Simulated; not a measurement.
# Equation of state of copper, diamond

Level of theory: DFT, r2SCAN, plane waves (500 eV) with PAW, scalar-relativistic. The PAW files were generated under PBE, with cores re-solved for the functional.

The cell is scaled uniformly from the relaxed one, with fractional coordinates and shape fixed. Energies are extrapolated to zero smearing, pressures are those at the given smearing. Magnetic state: spin not included.

| V (Å³/atom) | E − E₀ (meV/atom) | P (GPa) |
| --- | --- | --- |
| 15.909 | 68.5 | 11.52 |
| 16.632 | 27.8 | 6.74 |
| 17.356 | 6.3 | 2.97 |
| 18.079 | 0.0 | 0.00 |
| 18.802 | 5.5 | -2.33 |
| 19.525 | 20.5 | -4.16 |
| 20.248 | 42.7 | -5.60 |

Fit a third-order Birch-Murnaghan equation.

V₀ = 18.07 Å³/atom, B₀ = 66 GPa, B₀′ = 5.0.

Run times: 7 timed runs behind this (r2SCAN equation of state) took 11 to 15 s of wall time each (median 12 s), on one thread of Intel Xeon Platinum 8259CL (Skylake/Cascade Lake). Shared hosts; development build.
